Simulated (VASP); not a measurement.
Set up this calculation in VASP 6.6.1, as the native input.

```yaml
Task: single point
Functional: PBE
Dispersion: D3(BJ)
Potentials_or_basis: VASP PAW PBE potentials, release 64 (H)
Cutoff: 520 eV
k_mesh: 1 × 1 × 1
Occupations: fermi-dirac, width 0.02 eV
Spin: no spin polarisation
Dipole_correction: no
Further_INCAR_settings: LREAL = Auto; ALGO = Normal; EDIFF = 1e-06; NBANDS = 22
```

The structure of H lies in POSCAR:

```
H
1.0
    6.2144650000      0.0000000000      0.0000000000
    0.0000000000      6.2144650000      0.0000000000
    0.0000000000      0.0000000000      6.2144650000
H
16
Direct
    0.7500082469      0.9501541967      0.7573137832
    0.7357350955      0.8470238387      0.6975821732
    0.5878382129      0.6355655716      0.0728300827
    0.6363540546      0.7208343759      0.1408970845
    0.4598143203      0.2575764768      0.0964041152
    0.5442785501      0.1733214364      0.0808436446
    0.5805809511      0.3245170743      0.6952971817
    0.5933415024      0.3349443597      0.5756569552
    0.1730478810      0.6257980373      0.7984275396
    0.2124720310      0.5118059238      0.7776212433
    1.1762396280      0.9349638304      0.1080704453
    1.0819595894      0.9630273885      0.1831855196
    0.3090370611      0.1320145821      0.5219596538
    0.2091893671      0.0711404763      0.5755925892
    0.9709604930      0.5100358599      0.4382678155
    0.9051623913      0.5480922332      0.3401740938
```

The cell was built by a generator and needn't be a form met in nature.

One way to write it, as run:

INCAR

```
PREC = Accurate
ENCUT = 520
EDIFF = 1E-6
ISMEAR = -1
SIGMA = 0.02
LREAL = Auto
LASPH = T
NELM = 100
ALGO = Normal
ISIF = 2
LWAVE = F
LCHARG = T
GGA = PE
IVDW = 12
LELF = T
LVHAR = T
NBANDS = 22
```

KPOINTS

```
regular mesh
0
Gamma
  1 1 1
```

Potentials or basis: VASP PAW PBE potentials, release 64 (H).

The run is started by

```bash
$ cat potpaw_PBE.64/H/POTCAR > POTCAR
$ mpirun -np 1 vasp_gam > vasp.out
```

Results of the run:

```yaml
Pressure: -0.2 GPa
Largest_force: 1.524 eV/Å
Band_gap_on_the_k_mesh: 9.10 eV, direct
Dispersion_energy_per_atom: -0.015 eV
```

Run time: 9.5 s on 1 thread of Intel(R) Xeon(R) 6975P-C (Granite Rapids) (shared host), peak memory 0.27 GiB.
